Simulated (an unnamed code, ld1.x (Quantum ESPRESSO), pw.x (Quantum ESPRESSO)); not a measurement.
## Equation-of-state test of one PAW potential (boron (B))

- Element: boron
- Generator: ld1.x (Quantum ESPRESSO) 7.5
- Type: PAW
- Functional: PBE
- Relativity: scalar-relativistic
- Frozen core: [He]
- Valence charge: 3
- Reference configuration: 2s2 2p1
- Partial waves: 2s (bound): rcut 0.90, rcutus 1.20 bohr; 2s channel at -0.15 Ry: rcut 0.90, rcutus 1.20 bohr; 2p (bound): rcut 2.40, rcutus 2.60 bohr; 2p channel at 4.05 Ry: rcut 2.40, rcutus 2.60 bohr; 3d channel at 0.05 Ry: rcut 1.70, rcutus 1.95 bohr
- Local potential: all-electron potential smoothed inside 1.25 bohr (lloc = -2)
- Core correction: none
- Augmentation charge: PSQ, inside the norm-conserving radii

Crystal test: diamond B in pw.x 7.5, no spin, 11³ k-points, Fermi–Dirac smearing 0.01 Ry, cutoffs 40/460 Ry. The reference is all-electron LAPW (unnamed code) with the same functional, mesh and smearing; V0 and B0 come from Birch–Murnaghan fits to the pressures at five volumes. Errors are pseudo minus all-electron; Δ is the rms difference of the E(V) curves that follow from these fits, minima aligned, over ±6 % about the mean V0. Mesh and smearing are coarse, so the numbers serve the comparison and aren't converged zero-temperature values; the lattice is a test structure that the element need not adopt.

```json
{"V (Å³/atom)": "7.899", "P all-electron (GPa)": "10.02", "P pseudo (GPa)": "11.85"}
{"V (Å³/atom)": "8.107", "P all-electron (GPa)": "4.78", "P pseudo (GPa)": "6.26"}
{"V (Å³/atom)": "8.315", "P all-electron (GPa)": "0.11", "P pseudo (GPa)": "1.27"}
{"V (Å³/atom)": "8.523", "P all-electron (GPa)": "-4.05", "P pseudo (GPa)": "-3.16"}
{"V (Å³/atom)": "8.731", "P all-electron (GPa)": "-7.77", "P pseudo (GPa)": "-7.11"}
```

All-electron: a0 = 4.053 Å (V0 = 8.32 Å³/atom), B0 = 175.9 GPa.

Pseudopotential: mean pressure error (GPa): +1.20; a0 (Å): 4.061; a0 error (%): +0.21; B0 error (%): +4.1; Δ (meV/atom): 2.1. The largest radius (2.60 bohr) exceeds half the bond length (1.66 bohr), so the spheres overlap, which is one possible source of error among others.

Q: At the middle volume, how do free energy and pressure move when the wave cutoff is lowered (ecutrho held at 460 Ry)?

A:

| cutoff (Ry) | shift of F (meV/atom) | shift of P (GPa) |
| --- | --- | --- |
| 18 | +99.4 | -4.28 |
| 24 | +18.5 | -1.50 |
| 32 | +0.8 | -0.14 |

Input at the middle volume:

```
&control
  calculation='scf', prefix='x', pseudo_dir='./', outdir='./tmp', tstress=.true., disk_io='low'
/
&system
  ibrav=0, nat=2, ntyp=1, ecutwfc=40, ecutrho=460, nbnd=10,
  occupations='smearing', smearing='fd', degauss=0.01
/
&electrons
  conv_thr=1e-09, mixing_beta=0.4, electron_maxstep=70
/
ATOMIC_SPECIES
B 1.0 B.UPF
CELL_PARAMETERS angstrom
  0.00000000 2.02591281 2.02591281
  2.02591281 0.00000000 2.02591281
  2.02591281 2.02591281 0.00000000
ATOMIC_POSITIONS crystal
B 0.0000 0.0000 0.0000
B 0.2500 0.2500 0.2500
K_POINTS automatic
11 11 11 0 0 0
```

```bash
pw.x < B.scf.in > B.scf.out
```

Lines of the output:

```
Message from routine setup:
     using ibrav=0 with symmetry is DISCOURAGED, use correct ibrav instead
     lattice parameter (alat)  =       5.4142  a.u.
     unit-cell volume          =     112.2248 (a.u.)^3
     number of electrons       =         6.00
     number of Kohn-Sham states=           10
     kinetic-energy cutoff     =      40.0000  Ry
     charge density cutoff     =     460.0000  Ry
     scf convergence threshold =      1.0E-09
     Exchange-correlation= SLA  PW   PBX  PBC
     number of k points=    56  Fermi-Dirac smearing, width (Ry)=  0.0100
     iteration #  1     ecut=    40.00 Ry     beta= 0.40
     total energy              =     -22.78430139 Ry
     estimated scf accuracy    <       0.03917631 Ry
     iteration #  2     ecut=    40.00 Ry     beta= 0.40
     total energy              =     -22.78518420 Ry
     estimated scf accuracy    <       0.01037396 Ry
     iteration #  3     ecut=    40.00 Ry     beta= 0.40
     total energy              =     -22.78650967 Ry
     estimated scf accuracy    <       0.00004750 Ry
     iteration #  4     ecut=    40.00 Ry     beta= 0.40
     total energy              =     -22.78676176 Ry
     estimated scf accuracy    <       0.00000635 Ry
     iteration #  5     ecut=    40.00 Ry     beta= 0.40
     total energy              =     -22.78676870 Ry
     estimated scf accuracy    <       0.00000062 Ry
     iteration #  6     ecut=    40.00 Ry     beta= 0.40
     total energy              =     -22.78676988 Ry
     estimated scf accuracy    <       0.00000002 Ry
     iteration #  7     ecut=    40.00 Ry     beta= 0.40
     total energy              =     -22.78676990 Ry
     estimated scf accuracy    <          7.8E-09 Ry
     iteration #  8     ecut=    40.00 Ry     beta= 0.40
     total energy              =     -22.78676990 Ry
     estimated scf accuracy    <          1.8E-09 Ry
     iteration #  9     ecut=    40.00 Ry     beta= 0.40
     the Fermi energy is     6.3995 ev
!    total energy              =     -22.78676990 Ry
     estimated scf accuracy    <          1.2E-11 Ry
     smearing contrib. (-TS)   =      -0.00441482 Ry
     The total energy is F=E-TS. E is the sum of the following terms:
     one-electron contribution =       5.44739406 Ry
     hartree contribution      =       0.62259671 Ry
     xc contribution           =      -4.19189996 Ry
     ewald contribution        =     -12.66349507 Ry
     one-center paw contrib.   =     -11.99695082 Ry
     convergence has been achieved in   9 iterations
          total   stress  (Ry/bohr**3)                   (kbar)     P=       12.74
```

The run at the middle volume (56 k-points, 9 iterations) took about 7.8 s on one core of a shared host (Neoverse-V2, 96 threads, 742 GiB, load 61).
